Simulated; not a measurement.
# Notes on BaSi₃Pt

```
CELL_PARAMETERS angstrom
0.00000 4.49433 0.00000
4.49433 0.00000 0.00000
2.24717 2.24717 -5.03938
ATOMIC_POSITIONS crystal
Ba 0.00000 0.00000 0.00000
Pt 0.64790 0.64790 0.70420
Si 0.40040 0.40040 0.19920
Si 0.75370 0.25370 0.49260
Si 0.25370 0.75370 0.49260
```

The numbers come from plane-wave PAW DFT: PBE, no spin polarisation, 420 eV, 8×8×8 Γ-centred k points, gaussian occupations (width 0.0733 eV). Nothing was relaxed.

Problem. Is it stable against the elements?

Solution. -0.61 eV an atom against the elements' usual phases (free molecules for gases, crystals otherwise, with no correction for O₂ or N₂), so it is bound against them; other compounds may still compete. Relaxing would lower it.

Problem. What does the stress say?

Solution. The pressure is -1.9 GPa (compression positive), so with the atoms held at these fractions the cell would first shrink. The principal stresses -2.4, -2.4, -1.0 GPa differ, so its shape would change too.

Problem. What happens at the Fermi level?

Solution. It is a metal, with about 1.7 states/eV a cell as the mean within 0.25 eV of the Fermi level, mostly Si p (64 %) and Pt d (13 %).

Problem. Where is the largest force?

Solution. The largest is on Si3: 0.57 eV/Å, components (0.00, 0.00, -0.57). It makes 180° with the line to a nearest neighbour, Pt2 at 2.49 Å, pointing away from it.

Origin: a known structure type with other elements, at an estimated volume, so it need not be a known compound.

The run behind this (5 atoms in its input) took 91 s (wall time) on one thread (processor not recorded). The program was a development build.
